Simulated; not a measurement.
Input

```yaml
crystal:
  lattice:
    - [0.0, 1.9121298924, 1.9121298924]
    - [1.9121298924, 0.0, 1.9121298924]
    - [1.9121298924, 1.9121298924, 0.0]
  atoms:
    - { symbol: Zn, position: [0.0, 0.0, 0.0] }
hamiltonian:
  xc: rpbe
  pseudopotentials:
    kind: paw
    paw:
      Zn: "pseudopotentials/Zn.paw"
basis:
  ecutwfc: 420
  fft_grid_basis: typed
kpoints:
  mp_grid: { grid: [15, 15, 15], shift: [0, 0, 0] }
magnetization:
  spin_polarized: false
scf:
  occupations: { method: fermi_dirac, width: 0.1 }
  lower_state_search: "off"
output:
  stress: true
```

Output

```
Engine: dft, aarch64-unknown-linux-gnu
Pseudopotentials: kind: paw
Pseudopotential: Zn, paw, valence charge 12, recommended cutoff 420 eV (normal) 
Functional definition: RPBE
  parameter kappa = 0.804
  parameter beta = 0.06672455060314922
  exchange = rpbe_x(kappa = kappa, mu = beta*pi^2/3)
  correlation = pbe_c(beta = beta)
Crystal: 1 atoms, lattice volume = 13.982 Å³
Basis set: ecut = 420 eV, 283 PW (Γ)
Bands: 10, of which v1, the nominal top of the filled ones, is band 6 counted from 1 (5 counted from 0)
Symmetry: 48 space group operations
Space group: Fm-3m (ITA 225), of the structure as read, at distance tolerance 2.4e-5 Å
k-points: 120 of 3375
Non-local potential: Zn, projectors of the file, l = 0: 2, l = 1: 2, l = 2: 3, l = 3: 1
PAW form: soft (Blöchl's): semilocal exchange-correlation on the pseudo side does not see the compensation charge
PAW frozen core: Zn, regenerated for the run's functional, and the local potential with it (the file was generated under x = pbe(κ = 0.804, μ = 0.2195149727645171), c = pbe(β = 0.06672455060314922))
PAW one-centre angular grid: Zn, 590 points (default); XC on 64 Gauss nodes
Initial density: superposition of atomic densities (neutral atoms: chi_scale 0, normalization atom), corrected by the library's trained network
Initial wavefunctions: pseudopotential atomic-orbital guess
Functional: x = rpbe, c = pbe(β = 0.06672455060314922)
SCF iter   1: F=—  HF=-3324.370647 eV  |F-HF|=—  |Δ(HF+E_count)|=         —  Δρ=6.28e-3  dr2=2.46e-3  ethr=1.77e-3  ⟨swp⟩=4.9  Hψ=7713  notcnv=0
SCF iter   2: F=—  HF=-3324.370311 eV  |F-HF|=—  |Δ(HF+E_count)|=   3.36e-4  Δρ=3.61e-3  dr2=1.17e-3  ethr=2.05e-5  ⟨swp⟩=2.0  Hψ=3148  notcnv=0
SCF iter   3: F=—  HF=-3324.369701 eV  |F-HF|=—  |Δ(HF+E_count)|=   6.09e-4  Δρ=6.48e-4  dr2=3.22e-5  ethr=9.71e-6  ⟨swp⟩=2.0  Hψ=1817  notcnv=0
SCF iter   4: F=—  HF=-3324.369728 eV  |F-HF|=—  |Δ(HF+E_count)|=   2.68e-5  Δρ=3.88e-4  dr2=1.14e-5  ethr=2.69e-7  ⟨swp⟩=2.0  Hψ=1890  notcnv=0
SCF iter   5: F=—  HF=-3324.369725 eV  |F-HF|=—  |Δ(HF+E_count)|=   3.60e-6  Δρ=1.66e-4  dr2=2.15e-6  ethr=9.47e-8  ⟨swp⟩=2.0  Hψ=1794  notcnv=0
SCF iter   6: F=-3324.369724 eV  HF=-3324.369724 eV  |F-HF|=1.06e-9  |Δ(HF+E_count)|=   7.52e-7  Δρ=1.42e-6  dr2=1.19e-10  ethr=8.33e-10  ⟨swp⟩=3.8  Hψ=5224  notcnv=0
SCF 1 converged in 6 iterations: F = -3324.369724 eV  dr2 = 1.19e-10
SCF converged after 6 iterations
Free energy (F): -3324.369724 eV
Harris-Foulkes:  -3324.369724 eV  (|F-HF|=1.06e-9)
Internal energy: -3324.360250 eV  (E = F + TS)
E sigma→0 (E₀):  -3324.364987 eV
Entropy (-TS):   -0.009474 eV (-9.474 meV/atom)
Fermi energy:    12.486503 eV
--- Per-component energies (eV) ---
  E_band       = 64.184837
  E_kinetic    = 131.573136
  E_local      = -1475.427352  (includes V_loc(G=0)·N_el)
  E_nonlocal   = 609.978166
  E_hartree    = 620.547627
  E_xc         = -138.595284
  E_vxc        = -52.887890  (∫ρ·V_xc dr)
  E_paw        = -1829.384950  (= ΣΔE_a)
  E_vpaw       = -390.146533  (= ΣTr[D̂ρ^β])
  E_aug_tail   = -0.000333  (compensation charges beyond the density's cutoff)
  E_ewald      = -1242.977265
  E_core_change = -0.073995  (= ΣΔE_core)
  E_smearing   = -0.009474  (= −TS)
  E_closure    = 0.000000  (closes the sum)
  Σ components = -3324.369724   (vs F -3324.369724, Δ=0.00e0)
--- Stress (GPa, compression-positive) ---
       10.371991       0.000000       0.000000
       -0.000000      10.371991       0.000000
        0.000000       0.000000      10.371991
  P = ⅓ Tr σ = 10.3720 GPa (103.720 kbar)
```

The RPBE equation of state behind this took 0.8 s on 2 threads (processor not recorded). The program was a development build.
